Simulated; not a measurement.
**Co, bcc: geometry optimisation**

Theory: DFT, PBEsol, plane waves (420 eV) with PAW, scalar-relativistic. (PAW data from PBE, frozen cores regenerated.)

k-point mesh 11×11×11, Fermi-Dirac smearing 0.05 eV, starting moments 1.70, -1.70 μB. Cell and atoms relax.

Starting structure:

```yaml
crystal:
  lattice:
    - [2.8082743434, 0.0, 0.0]
    - [0.0, 2.8082743434, 0.0]
    - [0.0, 0.0, 2.8082743434]
  atoms:
    - { symbol: Co, position: [0.0, 0.0, 0.0], spin: 1.7 }
    - { symbol: Co, position: [0.5, 0.5, 0.5], spin: -1.7 }
hamiltonian:
  xc: pbesol
  pseudopotentials:
    kind: paw
    paw:
      Co: "pseudopotentials/Co.paw"
basis:
  ecutwfc: 420
  fft_grid_basis: typed
kpoints:
  mp_grid: { grid: [11, 11, 11], shift: [0, 0, 0] }
magnetization:
  spin_polarized: true
scf:
  occupations: { method: fermi_dirac, width: 0.05 }
relax:
  max_steps: 60
  f_tol: 0.01
  cell: {}
```

**Question.** What cell does the relaxation end in?

**Answer.** Im-3m (spin ignored) with a = 2.731 Å; 10.19 Å³ per atom against 11.07 at the start (-8.0 %).

**Question.** How much energy does the relaxation gain?

**Answer.** 51.6 meV per atom.

Path of the relaxation (the plane waves are chosen anew near the end, which can shift the energy a little):

| step | E − E(final) (meV/atom) | V (Å³/atom) | P (GPa) | max force (eV/Å) |
| --- | --- | --- | --- | --- |
| 0 | 51.62 | 11.074 | -17.14 | 0.000 |
| 1 | 9.91 | 10.566 | -8.38 | 0.000 |
| 2 | -0.43 | 10.122 | 1.74 | 0.000 |
| 3 | -0.71 | 10.195 | -0.13 | 0.000 |
| 4 | -0.71 | 10.190 | 0.00 | 0.000 |
| 5 | 0.00 | 10.190 | -0.07 | 0.000 |
| 6 | 0.00 | 10.187 | 0.00 | 0.000 |
| 7 | 0.00 | 10.187 | 0.00 | 0.000 |

**Question.** Which magnetic state does it end in?

**Answer.** antiferromagnetic, largest moment 0.69 μB in the atomic sphere; moments 0.69, -0.69 μB.

Cost: the PBEsol relaxation behind this (2 atoms in its input) took 9.6 s of wall time on 2 threads of Arm Neoverse V2. The host was shared, so the time is rough. The program was a development build.
